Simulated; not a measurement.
Two free-standing sheets computed with an electronic-structure code: BAs (honeycomb monolayer, relaxed with r2SCAN, a = 3.366 Å); Sc₂CCl₂ (MXene monolayer, relaxed with r2SCAN, a = 3.438 Å). Levels count from the vacuum; they are Kohn-Sham or hybrid levels of free sheets, without interface dipoles, strain from stacking or quasiparticle shifts. No spin polarisation and no zero-point or thermal terms; whether a cell exists isn't addressed.

```
 level  BAs valence top (eV)  BAs conduction bottom (eV)  Sc2CCl2 valence top (eV)  Sc2CCl2 conduction bottom (eV)
   PBE                 -4.88                       -4.14                     -5.94                           -5.06
r2SCAN                 -5.09                       -4.12                     -6.16                           -4.98
 HSE06                 -5.19                       -4.03                     -6.42                           -4.71
  PBE0                 -5.49                       -3.75                     -6.78                           -4.37
```

Problem. Work out the band offsets of the pair with HSE06.

Solution. Valence offset: -5.19 − (-6.42) = 1.23 eV, with BAs on top. Conduction offset: |-4.03 − (-4.71)| = 0.68 eV, with Sc₂CCl₂ lower.

Problem. Which type of alignment is that, and where do carriers collect?

Solution. Type II: holes collect in BAs and electrons in Sc₂CCl₂, across an interlayer gap of -4.71 − (-5.19) = 0.48 eV. The levels disagree: PBE type III, r2SCAN type II, HSE06 type II, PBE0 type II.

Problem. What is the lattice mismatch?

Solution. (3.438 − 3.366)/3.366 = +2.1 %, so a stack forms a moiré pattern or strains both layers.

Problem. Do the edges of Sc₂CCl₂ straddle the water redox levels at pH 0, −4.44 and −5.67 eV?

Solution. The conduction bottom, -4.71 eV, lies 0.27 eV below H⁺/H₂, and the valence top, -6.42 eV, 0.75 eV below O₂/H₂O: no.

The runs are scalar-relativistic, without spin-orbit coupling.

The meshes of the hybrids are coarse, so their gaps aren't converged to the digits shown.

Timing: 12 timed runs behind this (inputs of 2 to 5 atoms) took 4 s to 2.4 min of wall time each (median 19 s), on 2 to 4 threads of AMD EPYC 7R13 (Zen 3) or Arm Neoverse V1, plus one NVIDIA H100 GPU for 4 of the runs. Of these: PBE band structure (2 runs), 4 to 6.1 s each on 2 to 4 threads; HSE06 single point (2 runs), 31 s to 2.4 min each on 2 to 4 threads, plus one NVIDIA H100 GPU for one of the runs. The times give a sense of scale, and aren't a controlled comparison. The hosts were shared, so the times are rough. The program was a development build.
